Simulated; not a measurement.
rocksalt-structured ThSi

The computed numbers are results of PBEsol, scalar-relativistic (no spin polarisation) in a plane-wave PAW code at 420 eV, 10×10×10 k-mesh, Gaussian smearing of 0.05 eV; PAW files: the program's generated set soft_2.

```
Th Si
1.0
     0.00000    2.98361    2.98361
     2.98361    0.00000    2.98361
     2.98361    2.98361    0.00000
Th Si
1 1
Direct
  0.50000 0.50000 0.50000
  0.00000 0.00000 0.00000
```

This is a trial structure; measured cells of the compound in the Crystallography Open Database are in space group Pnma.

The run above is the reference. The same cell was run again with other input settings; several of them aren't fit for production, so the rows show the settings' effect and aren't properties of the material.

| keys changed | outcome | ΔE (meV/atom) | P (GPa) | gap on the mesh (eV) | cell moment (μB) | largest force component (eV/Å) | SCF iterations | rough core-seconds | new warnings |
| --- | --- | --- | --- | --- | --- | --- | --- | --- | --- |
| none (reference) | converged | 0.0 | 0.0 | metal | – | 0.000 | – | – | – |
| scf.occupations.method: "gaussian" → "fermi_dirac"; scf.occupations.width: 0.05 → 0.3; hamiltonian.hubbard: {"sites": [{"species": "Th", "l": "f", "u_eff": 8.0}], "double_counting": "fll"}; hamiltonian.xc: "pbesol" → "lda" | converged | – | 1.1 | metal | – | 0.000 | 7 | 7 | filled band counts differ across k points |
| basis.ecutwfc: 420 → "500 eV" | converged | -0.5 | 0.0 | metal | – | 0.000 | 6 | 5 | – |
| scf.occupations.width: 0.05 → null; scf.occupations.method: "gaussian" → "tetrahedron_uncorrected"; scf.lower_state_search: "standard" | converged | 2.2 | 0.0 | metal | – | 0.000 | 6 | 4 | band table not solved further |
| scf.occupations.method: "gaussian" → "fermi_dirac"; scf.occupations.width: 0.05 → 0.01 | converged | -0.1 | 0.0 | metal | – | 0.000 | 6 | 5 | – |
| scf.occupations.width: 0.05 → null; scf.occupations.method: "gaussian" → "tetrahedron" | converged | 0.1 | 0.0 | metal | – | 0.000 | 5 | 3 | band table not solved further; tetrahedron derivatives may miss energy slope |

These changes also left energy (to 0.1 meV/atom), pressure, gap, moment and forces as in the reference: scf.mixing.preconditioner: "kerker"; scf.convergence.dr2_threshold: 0.0001 | basis.xc_grid: 1.

ΔE is the energy with the smearing extrapolated to zero. It is left out where the change alters the Hamiltonian or the spin treatment. The varied runs start from atomic densities (corrected by the program's trained start where that serves), with the default search for lower states unless a row changes it.

(1) What happens with these changes: scf.mixing.preconditioner: "kerker_dos"; hamiltonian.xc: "pbesol" → "pbe"?

(2) What happens with these changes: basis.ecutwfc: 420 → "600 eV"?

Answers:

(1) outcome converged, P (GPa) 2.8, gap on the mesh (eV) metal, largest force component (eV/Å) 0.000, SCF iterations 6, rough core-seconds 3.

(2) outcome converged, ΔE (meV/atom) -0.7, P (GPa) 0.0, gap on the mesh (eV) metal, largest force component (eV/Å) 0.000, SCF iterations 6, rough core-seconds 8.

Of the reference: For elements this heavy, spin–orbit coupling would shift levels and gaps; it isn't included here.
